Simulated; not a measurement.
# Quadrupolar parameters in Mo₂N under strain

The cell is a COD entry, relaxed with PBE at fixed cell and then changed (z compressed by 3 %, ions relaxed).

```
CELL_PARAMETERS angstrom
-2.10000 2.10000 3.88000
2.10000 -2.10000 3.88000
2.10000 2.10000 -3.88000
ATOMIC_POSITIONS crystal
Mo 0.26479 0.26479 0.00000
Mo 0.01479 0.51479 0.50000
Mo 0.48521 0.98521 0.50000
Mo 0.73521 0.73521 0.00000
N 0.00000 0.00000 0.00000
N 0.75000 0.25000 0.50000
```

Atoms are numbered from 1 in the order listed; like atoms form one site, named after its first atom.

All values are calculated (DFT, PBE, plane waves and PAW, scalar-relativistic, 420 eV cutoff, Γ-centred 16×16×16 k-points, Fermi–Dirac smearing 0.05 eV), not measured.

C_Q = eQV_zz/h, which is 24.18 MHz for Q = 1 b and V_zz = 10²¹ V/m²; η = (V_xx − V_yy)/V_zz. Directions are in the Cartesian axes of the cell vectors above, for the atom listed; none is given where the gradient is under 0.02 or η is above 0.95.

(1) Which values are expected at the nuclei?

Results:

(1) 

```json
{"site": "Mo", "first atom": "1", "first shell": "3 N at 2.05–2.10 Å", "V_zz (10²¹ V/m²)": "-4.83", "η": "0.21", "direction of V_zz (x, y, z)": "1.00 0.00 0.00"}
{"site": "N", "first atom": "5", "first shell": "6 Mo at 2.05–2.10 Å", "V_zz (10²¹ V/m²)": "0.97", "η": "0.00", "direction of V_zz (x, y, z)": "0.00 0.00 1.00"}
```

An axis of threefold or higher order runs through N, so V_zz lies along it and η is zero. At Mo V_zz stands upright on the plane through its three neighbours (within 1°).

With no gap above 0.1 eV, as in a metal, the gradients can converge slowly in k. Without spin–orbit coupling (the program notes it for Mo) the gradients can shift by some per cent, and by up to a factor of two, as the program warns. At this changed cell the PBE pressure is 20 GPa.

The relaxation (4 steps) took 1.9 min of wall time (1.9 min of CPU time) and 1.1 GiB at its peak, on 1 thread of Intel Xeon 6975P-C (Granite Rapids) (x86_64; 16 cores open to the job, memory cap 3.0 GiB, no GPU), a shared host with a load of 1.0 a core.
